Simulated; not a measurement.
Pressure against volume in Si

The cell was found from a structure generator's guess, not taken from experiment.

The calculation used DFT PBE, scalar-relativistic, plane waves, PAW. Plane waves to 420 eV, a 6×6×6 mesh through Γ for the 6-atom cell and 0.02 eV Gaussian smearing; no spin polarisation.

Space group P6_122 (No. 178). a = 5.477 Å, b = 5.477 Å, c = 5.125 Å, α = 90.00°, β = 90.00°, γ = 120.00°
```
atom  site  symmetry       x       y       z
  Si    6b       ..2  0.2325  0.4651  0.2500
```

The cell was set to several volumes, with shape and atoms relaxed at each where symmetry leaves them free. Pressure is positive in compression, and energies count from the lowest row.

```csv
row,V (Å³/atom),P (GPa),ΔE (meV/atom),gap on mesh (eV)
1,19.526,12.62,96.2,1.22
2,20.191,?,?,?
3,20.857,5.51,21.9,1.38
4,21.523,2.57,5.2,1.45
5,22.188,0.02,0.0,1.51
6,22.854,-2.17,4.6,1.56
7,23.520,-4.04,17.6,1.60
8,24.407,-6.11,45.9,1.65
```

Task: Find B = −V·ΔP/ΔV from rows 4 and 6 and from rows 1 and 3, and from the two its slope B′ and its value B0 at zero pressure.

Result: Rows 4 and 6 give −(21.523 + 22.854)/2 × (-2.17 − (2.57))/(22.854 − 21.523) = 79.0 GPa at a mean pressure of 0.20 GPa. Rows 1 and 3 give −(19.526 + 20.857)/2 × (5.51 − (12.62))/(20.857 − 19.526) = 107.9 GPa at a mean pressure of 9.06 GPa. So B′ = (107.9 − 79.0)/(9.06 − (0.20)) = 3.26 and B0 = 79.0 − 3.26 × (0.20) = 78.3 GPa. A third-order Birch–Murnaghan fit to all the energies gives B0 = 78.0 GPa and B′ = 3.8.

Task: Estimate the pressure and energy of row 2.

Result: From row 5, V0 = 22.188 × (1 + (0.02)/78.3) = 22.194 Å³/atom. Murnaghan's form P = (B0/B′)·[(V0/V)^B′ − 1] gives (78.3/3.26) × [(22.194/20.191)^3.26 − 1] = 8.67 GPa; the computed pressure is 8.88 GPa, so the estimate is off by -0.21 GPa. The work of compression from row 3, with the mean of the two pressures, gives ΔE = 21.9 + (8.67 + 5.51)/2 × (20.857 − 20.191)/160.2 × 1000 = 51.4 meV/atom (1 eV/Å³ = 160.2 GPa); the computed value is 51.6 meV/atom.

Task: Fit the gap against pressure through the other rows and estimate it at the computed pressure of row 2.

Result: Over the 7 rows the mean pressure is 1.2000 GPa and the mean gap is 1.481 eV. The sums of products of deviations are S_xx = 244.5 and S_xy = -5.618, so the slope is -5.618/244.5 = -0.02298 (r = -1.00, rms misfit 0.00 eV). At 8.88 GPa the line gives 1.481 + (-0.02298) × (8.88 − 1.2000) = 1.30 eV. The computed value is 1.30 eV, so the line is off by 0.00 eV, no more than the largest miss among the fitted rows (0.00 eV).

Kohn–Sham gaps at this level usually fall short of measured ones. All volumes keep the k mesh of the relaxed cell. A later test with randomly moved atoms came back to the same energy, though modes that don't fit the test's cell weren't probed.

Wall time of the runs with 6 atoms in the input, where recorded: PBE cell relaxation, 16 s; PBE fixed-volume relaxation (7 runs), 19 to 24 s each. They ran on one thread of Arm Neoverse V2. Launch command: `dft run input.yaml --threads 1 --pin off --max-ram 2560MiB --backend cpu --events-out ev --progress --plain --runs-dir out`. Each time covers all that its run computed. The hosts were shared, so the times are rough. The program was a development build.
